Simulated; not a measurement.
GeClI (Janus 1T monolayer) was relaxed with 5 functionals in a plane-wave code, cell and atoms free, the symmetry of the start kept (meshes: PBE 12×12×1, r2SCAN 6×6×1, PBEsol 6×6×1, LDA 6×6×1, HSE06 6×6×1). (Calculated; spin-unpolarised; the phase may be known or hypothetical.)

The LDA result:
```yaml
crystal:
  lattice:
    - [3.98432, 0.00000, 0.00000]
    - [-1.99216, 3.45052, 0.00000]
    - [0.00000, 0.00000, 29.53926]
  atoms:
    - { symbol: Ge, position: [0.00000, 0.00000, 0.31023] }
    - { symbol: Cl, position: [0.33333, 0.66667, 0.35505] }
    - { symbol: I, position: [0.66667, 0.33333, 0.24876] }
```
Periodic in the plane only; c spans the vacuum.

The sheet's in-plane cell has a = 3.984 Å, b = 3.984 Å (γ = 120.0°), and its outermost atoms lie 3.14 Å apart along the normal. Around Ge lie 3 Cl at 2.65 Å and 3 I at 2.93 Å; around Cl lie 3 Ge at 2.65 Å; around I lie 3 Ge at 2.93 Å.

Question: What lattice does HSE06 give?

Answer: a = 4.111 Å; the area differs by +6.5 % from LDA's. Ge has 3 Cl at 2.72 Å and 3 I at 2.99 Å; Cl has 3 Ge at 2.72 Å; I has 3 Ge at 2.99 Å.

Question: How does the cell change with PBEsol?

Answer: a = 4.038 Å; the area differs by +2.7 % from LDA's. Ge is surrounded by 3 Cl at 2.68 Å and 3 I at 2.96 Å; Cl is surrounded by 3 Ge at 2.68 Å; I is surrounded by 3 Ge at 2.96 Å.

Question: Held at the r2SCAN cell, what mean stress do LDA and PBE find, and does its sign point to their own minimum?

Answer: Yes. LDA -1.72 N/m, and its relaxed area is -5.8 % from r2SCAN's; PBE +0.40 N/m, and its relaxed area is +1.2 % from r2SCAN's. Compression counts positive, so a positive stress asks for a larger cell.

Wall-clock times with 3 atoms in the input: LDA single point, 4.9 s; PBE band structure, 7.4 s; LDA relaxation, 8.5 s; PBEsol relaxation, 9 s; r2SCAN relaxation, 24 s; PBE relaxation, 36 s; HSE06 relaxation, 6.5 min. They ran on 4 threads of Arm Neoverse V2. Launch command: `dft run input.yaml --threads 4 --pin off --max-ram 5529MiB --backend cpu --events-out ev --progress --plain --runs-dir out`. This isn't a like-for-like benchmark. The hosts were shared, so the times are rough. The program was a development build.
